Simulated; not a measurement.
input.yaml

```yaml
crystal:
  lattice:
    - [4.7481222945, 0.0, 0.0]
    - [-2.3740611473, 4.1119945273, 0.0]
    - [0.0, 0.0, 3.0484022165]
  atoms:
    - { symbol: Ga, position: [0.0, 0.0, 0.0] }
    - { symbol: Ga, position: [0.3333333333, 0.6666666667, 0.5] }
    - { symbol: Ga, position: [0.6666666667, 0.3333333333, 0.5] }
hamiltonian:
  xc: revpbe
  pseudopotentials:
    kind: paw
    paw:
      Ga: "pseudopotentials/Ga.paw"
basis:
  ecutwfc: 420
  fft_grid_basis: typed
kpoints:
  mp_grid: { grid: [10, 10, 14], shift: [0, 0, 0] }
magnetization:
  spin_polarized: false
scf:
  occupations: { method: fermi_dirac, width: 0.1 }
output:
  write_density: true
  write_potential: true
  elf: true
  volumetric_format: npy
```

and its output:

```
Engine: dft, aarch64-unknown-linux-gnu
Pseudopotentials: kind: paw
Pseudopotential: Ga, paw, valence charge 13, recommended cutoff 420 eV (normal) 
Functional definition: revPBE
  parameter kappa = 1.245
  parameter beta = 0.06672455060314922
  exchange = pbe_x(kappa = kappa, mu = beta*pi^2/3)
  correlation = pbe_c(beta = beta)
Crystal: 3 atoms, lattice volume = 59.518 Å³
Basis set: ecut = 420 eV, 1145 PW (Γ)
Bands: 24, of which v1, the nominal top of the filled ones, is band 20 counted from 1 (19 counted from 0)
Symmetry: 24 space group operations
Space group: P6/mmm (ITA 191), of the structure as read, at distance tolerance 3.9e-5 Å
k-points: 112 of 1400
Non-local potential: Ga, projectors of the file, l = 0: 2, l = 1: 2, l = 2: 3, l = 3: 1
PAW form: soft (Blöchl's): semilocal exchange-correlation on the pseudo side does not see the compensation charge
PAW frozen core: Ga, regenerated for the run's functional, and the local potential with it (the file was generated under x = pbe(κ = 0.804, μ = 0.2195149727645171), c = pbe(β = 0.06672455060314922))
PAW one-centre angular grid: Ga, 590 points (default); XC on 64 Gauss nodes
Initial density: superposition of atomic densities (neutral atoms: chi_scale 0, normalization atom), corrected by the library's trained network
Initial wavefunctions: pseudopotential atomic-orbital guess
Functional: x = revpbe(κ = 1.245, μ = 0.2195149727645171), c = pbe(β = 0.06672455060314922)
SCF iter   1: F=—  HF=-11360.888040 eV  |F-HF|=—  |Δ(HF+E_count)|=         —  Δρ=3.74e-3  dr2=2.84e-3  ethr=1.77e-3  ⟨swp⟩=5.2  Hψ=10433  notcnv=0
SCF iter   2: F=—  HF=-11360.886529 eV  |F-HF|=—  |Δ(HF+E_count)|=   1.51e-3  Δρ=1.52e-3  dr2=7.93e-4  ethr=7.27e-6  ⟨swp⟩=2.0  Hψ=5529  notcnv=0
SCF iter   3: F=—  HF=-11360.886505 eV  |F-HF|=—  |Δ(HF+E_count)|=   2.32e-5  Δρ=8.56e-4  dr2=1.67e-4  ethr=2.03e-6  ⟨swp⟩=2.1  Hψ=4816  notcnv=0
SCF iter   4: F=—  HF=-11360.886522 eV  |F-HF|=—  |Δ(HF+E_count)|=   1.67e-5  Δρ=1.56e-4  dr2=2.80e-5  ethr=4.27e-7  ⟨swp⟩=2.2  Hψ=4825  notcnv=0
SCF iter   5: F=—  HF=-11360.886506 eV  |F-HF|=—  |Δ(HF+E_count)|=   1.63e-5  Δρ=3.52e-5  dr2=3.89e-7  ethr=7.17e-8  ⟨swp⟩=2.0  Hψ=4575  notcnv=0
SCF iter   6: F=-11360.886506 eV  HF=-11360.886506 eV  |F-HF|=6.86e-8  |Δ(HF+E_count)|=   3.07e-7  Δρ=1.42e-5  dr2=3.58e-8  ethr=2.56e-10  ⟨swp⟩=4.2  Hψ=9034  notcnv=0
SCF 1 converged in 6 iterations: F = -11360.886506 eV  dr2 = 3.58e-8
SCF converged after 6 iterations
Free energy (F): -11360.886506 eV
Harris-Foulkes:  -11360.886506 eV  (|F-HF|=6.86e-8)
Internal energy: -11360.840071 eV  (E = F + TS)
E sigma→0 (E₀):  -11360.863288 eV
Entropy (-TS):   -0.046436 eV (-15.479 meV/atom)
Fermi energy:    9.135692 eV
--- Per-component energies (eV) ---
  E_band       = -125.780034
  E_kinetic    = 342.057435
  E_local      = -5469.585721  (includes V_loc(G=0)·N_el)
  E_nonlocal   = 1265.939308
  E_hartree    = 2561.273923
  E_xc         = -207.530154
  E_vxc        = -172.909537  (∫ρ·V_xc dr)
  E_paw        = -5967.939698  (= ΣΔE_a)
  E_vpaw       = -1213.830211  (= ΣTr[D̂ρ^β])
  E_aug_tail   = -0.000314  (compensation charges beyond the density's cutoff)
  E_ewald      = -3884.786743
  E_core_change = -0.268107  (= ΣΔE_core)
  E_smearing   = -0.046436  (= −TS)
  E_closure    = 0.000000  (closes the sum)
  Σ components = -11360.886506   (vs F -11360.886506, Δ=0.00e0)
--- Band table (eV; the first three rows and the last of 112) ---
  k-point 0: bands = ["-5.8633", "-5.7082", "-5.7082", "-5.6931", "-5.6796", "-5.6542", "-5.6542", "-5.6287", "-5.6287", "-5.6271", "-5.6271", "-5.6210", "-5.6210", "-5.5064", "-5.5064", "-1.5241", "6.5080", "6.7937", "8.0742", "8.0742", "8.2793", "8.2793", "13.8831", "17.2642"]
  k-point 1: bands = ["-5.8547", "-5.7078", "-5.7078", "-5.6850", "-5.6749", "-5.6749", "-5.6697", "-5.6473", "-5.6473", "-5.6101", "-5.6101", "-5.6079", "-5.6079", "-5.5073", "-5.5073", "-1.4411", "6.5630", "6.8691", "8.1506", "8.1506", "8.3671", "8.3671", "12.8145", "18.4980"]
  k-point 2: bands = ["-5.8306", "-5.7103", "-5.7103", "-5.7031", "-5.7031", "-5.6727", "-5.6727", "-5.6625", "-5.6419", "-5.5990", "-5.5990", "-5.5885", "-5.5885", "-5.5088", "-5.5088", "-1.1914", "6.7090", "7.0966", "8.3763", "8.3763", "8.6297", "8.6297", "11.0681", "18.2242"]
  k-point 111: bands = ["-5.8224", "-5.7999", "-5.7285", "-5.7202", "-5.7079", "-5.7049", "-5.6862", "-5.6748", "-5.6188", "-5.5843", "-5.5832", "-5.5095", "-5.4892", "-5.4847", "-5.4658", "4.3461", "5.0447", "5.3437", "6.0101", "6.6784", "7.1650", "12.9596", "14.1285", "14.1712"]
```

Run time: the run behind this (3 atoms in its input) took 4.8 s on 2 threads (processor not recorded). The program was a development build.
